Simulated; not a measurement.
# Cost of a DFT run on Sn2S3

```yaml
crystal:
  lattice:
    - [8.9227036975, 0.0, 0.0]
    - [0.0, 3.7718152927, 0.0]
    - [0.0, 0.0, 14.112850388]
  atoms:
    - { symbol: Sn, position: [0.1662908232, 0.25, 0.9477621335] }
    - { symbol: Sn, position: [0.8337091768, 0.75, 0.0522378665] }
    - { symbol: Sn, position: [0.6662908232, 0.25, 0.5522378665] }
    - { symbol: Sn, position: [0.3337091768, 0.75, 0.4477621335] }
    - { symbol: Sn, position: [0.4901686059, 0.75, 0.8303497651] }
    - { symbol: Sn, position: [0.5098313941, 0.25, 0.1696502349] }
    - { symbol: Sn, position: [0.9901686059, 0.75, 0.6696502349] }
    - { symbol: Sn, position: [0.0098313941, 0.25, 0.3303497651] }
    - { symbol: S, position: [0.2891290617, 0.25, 0.7856674081] }
    - { symbol: S, position: [0.7108709383, 0.75, 0.2143325919] }
    - { symbol: S, position: [0.7891290617, 0.25, 0.7143325919] }
    - { symbol: S, position: [0.2108709383, 0.75, 0.2856674081] }
    - { symbol: S, position: [0.9806048558, 0.75, 0.8918605539] }
    - { symbol: S, position: [0.0193951442, 0.25, 0.1081394461] }
    - { symbol: S, position: [0.4806048558, 0.75, 0.6081394461] }
    - { symbol: S, position: [0.5193951442, 0.25, 0.3918605539] }
    - { symbol: S, position: [0.3426370504, 0.75, 0.0058856539] }
    - { symbol: S, position: [0.6573629496, 0.25, 0.9941143461] }
    - { symbol: S, position: [0.8426370504, 0.75, 0.4941143461] }
    - { symbol: S, position: [0.1573629496, 0.25, 0.5058856539] }
kpoints:
  mp_grid: { grid: [4, 9, 3] }
scf:
  occupations: { method: fermi_dirac, width: 0.02 }
hamiltonian:
  xc: pbe
  pseudopotentials: { kind: paw }
output:
  forces: true
  stress: true
  populations: true
  efg:
    quadrupole_moments_barn: { Sn: -0.132, S: -0.0694 }
    contact_densities: true
relax:
  f_tol: 0.02
  max_steps: 60
```

The quadrupole moment typed for Sn is that of the 23.9 keV Mössbauer state of ¹¹⁹Sn; the ground state has I = 1/2 and no quadrupole moment.

```sh
dft run input.yaml --threads 4 --pin off --max-ram 8192MiB --backend cpu --events-out ev --progress --plain --runs-dir out
```

It runs on 4 threads of Arm Neoverse V1 (aarch64; 8 cores open to the job, memory cap 8.0 GiB, no GPU), a shared host with a load of 0.6 a core.

Task: How much time and memory should be set aside?

Result: About 1.8 min of wall time (7 min of CPU time) and 2.2 GiB. The run holds 184 valence electrons in 112 bands, about 9327 plane waves a k-point and 30 irreducible k-points, and took 25 SCF iterations, over 4 ionic steps. Times on a shared host vary by tens of per cent.
